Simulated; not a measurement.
Theory: DFT PBE, scalar-relativistic, plane waves, PAW. Settings: cutoff 420 eV, Γ-centred meshes spaced at most about 0.3 Å⁻¹, and about 0.25 Å⁻¹ or finer for metals (2π included), Gaussian smearing. No spin polarisation.

Temperature and zero-point effects are left out.

Question: Which of these relaxed structures of Be2S is the lowest in energy?
A.

```xyz
6
Lattice="3.2983 0.0000 0.0000 0.0000 5.8256 0.0000 -2.7074 0.0000 4.1825" Properties=species:S:1:pos:R:3 pbc="T T T"
Be   -1.3005    1.0923    3.0781
Be   -1.8798    3.3006    3.3380
Be    0.0532    4.7334    0.9869
Be   -0.5261    2.5250    1.2468
S     1.7193    4.9909    2.2103
S     3.0730    0.8347    0.1190
```

B.

```xyz
6
Lattice="-2.0578 2.0578 4.4615 2.0578 -2.0578 4.4615 2.0578 2.0578 -4.4615" Properties=species:S:1:pos:R:3 pbc="T T T"
Be    1.3940   -1.0289    5.5768
Be    1.0289    0.6638   -1.1154
Be    0.6638    3.0867    1.1154
Be    1.0289    1.3940    3.3461
S     0.0000    0.0000    4.4615
S     2.0578    0.0000    2.2307
```

C.

```xyz
3
Lattice="3.2555 0.0000 0.0000 -1.6277 2.8193 0.0000 0.0000 0.0000 4.4492" Properties=species:S:1:pos:R:3 pbc="T T T"
Be    0.0000    1.8796    3.2674
Be    0.0000    1.8796    1.1818
S     0.0000    0.0000    0.0000
```

Answer: A. The next of these, B, lies 18 meV/atom higher. Forms: A Pc; B I-42d; C P-6m2. Counting S atoms around Be (those within 1.25 times the shortest such distance or 1.15 times the sum of covalent radii; a slash parts the counts of unlike sites): A has Be 1/3; B has Be 2; C has Be 3. All come from invented guesses. The lowest form computed isn't among them: it has space group Pnma (No. 62), 15.1 Å³/atom and lies 255 meV/atom below the best shown.

The k mesh leaves some 4 meV/atom of noise in the energy of each metallic cell. Cells relaxed within their symmetry can be saddle points. Some structure types and database cells were kept out of the candidates from the start, so a known form may be missing.
